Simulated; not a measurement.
**Relaxing potassium (hcp)**

Level of theory: DFT, revPBE, plane waves (420 eV) with PAW, scalar-relativistic. (PAW data from PBE, frozen cores regenerated.)

k-point mesh 8×8×4, Fermi-Dirac smearing 0.1 eV, no spin polarisation. Cell and atoms relax.

Starting structure:

```yaml
crystal:
  lattice:
    - [4.6549393048, 0.0, 0.0]
    - [-2.3274696524, 4.031295691, 0.0]
    - [0.0, 0.0, 7.6015158847]
  atoms:
    - { symbol: K, position: [0.3333333333, 0.6666666667, 0.25] }
    - { symbol: K, position: [0.6666666667, 0.3333333333, 0.75] }
hamiltonian:
  xc: revpbe
  pseudopotentials:
    kind: paw
    paw:
      K: "pseudopotentials/K.paw"
basis:
  ecutwfc: 420
  fft_grid_basis: typed
kpoints:
  mp_grid: { grid: [8, 8, 4], shift: [0, 0, 0] }
magnetization:
  spin_polarized: false
scf:
  occupations: { method: fermi_dirac, width: 0.1 }
relax:
  max_steps: 60
  f_tol: 0.01
  cell: {}
```

Question: The pressure at the start is 0.4 GPa. By how much does the volume change?

Answer: From 71.32 to 80.05 Å³ per atom, 12.2 %. The final cell has a = 4.839 Å, c = 7.893 Å (c/a = 1.631).

Question: How much energy does the relaxation gain?

Answer: 11.3 meV per atom.

Path of the relaxation (the plane waves are chosen anew near the end, which can shift the energy a little):

| step | E − E(final) (meV/atom) | V (Å³/atom) | P (GPa) | max force (eV/Å) |
| --- | --- | --- | --- | --- |
| 0 | 11.26 | 71.323 | 0.45 | 0.000 |
| 1 | 8.55 | 72.376 | 0.38 | 0.000 |
| 2 | 0.18 | 79.072 | 0.04 | 0.000 |
| 3 | 0.03 | 80.051 | 0.01 | 0.000 |
| 4 | 0.00 | 80.051 | 0.01 | 0.000 |

The revPBE relaxation behind this (2 atoms in its input) took 6 s (wall time) on 2 threads (processor not recorded). The program was a development build.
